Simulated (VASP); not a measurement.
Crystal: TiI2.

```
Ti I
1.0
     0.00000    3.66704    3.66704
     3.66704    0.00000    3.66704
     3.66704    3.66704    0.00000
Ti I
1 2
Direct
  0.00000 0.00000 0.00000
  0.25000 0.25000 0.25000
  0.75000 0.75000 0.75000
```

The cell comes from a database or a generator and needn't be the stable form of this composition.

* Program: VASP 6.6.1
* Task: relaxation of cell and atoms
* Functional: PBE
* Dispersion: D3
* Potentials or basis: VASP PAW PBE potentials, release 64 (Ti_sv, I)
* Cutoff: 600 eV
* k mesh: 6 × 6 × 6
* Occupations: fermi-dirac, width 0.05 eV
* Spin: no spin polarisation

At the start: pressure -3.9 GPa; volume 32.87 Å³/atom.

Task: Where does the relaxation end?

Result: Over 5 steps the energy falls by 53.6 meV/atom and the volume is 28.98 Å³/atom (-11.9 %); space group Fm-3m (No. 225, to 0.05 Å).

The path:
| step | energy change (eV) | largest force (eV/Å) | pressure (GPa) | volume (Å³) |
| --- | --- | --- | --- | --- |
| 1 | 0.0000 | 0.0000 | -3.88 | 98.62 |
| 2 | -0.1600 | 0.0000 | -0.37 | 87.70 |
| 3 | -0.1609 | 0.0000 | -0.03 | 86.94 |
| 4 | -0.1609 | 0.0000 | 0.09 | 86.72 |
| 5 | -0.1609 | 0.0000 | -0.01 | 86.93 |

Final structure:
```xyz
3
Lattice="0.0000 3.5160 3.5160 3.5160 0.0000 3.5160 3.5160 3.5160 0.0000" Properties=species:S:1:pos:R:3 pbc="T T T"
Ti    0.0000    0.0000    0.0000
I     1.7580    1.7580    1.7580
I     5.2739    5.2739    5.2739
```

Caveat: pairwise dispersion overbinds metals, which lowers pressure and volume.

The PBE+D3 cell relaxation behind this (3 atoms in its input) took 71 s of wall time on one MPI rank of Intel Xeon 6975P-C (Granite Rapids). Launch command: `mpirun -np 1 vasp_std > vasp.out`. The host was shared with other jobs.
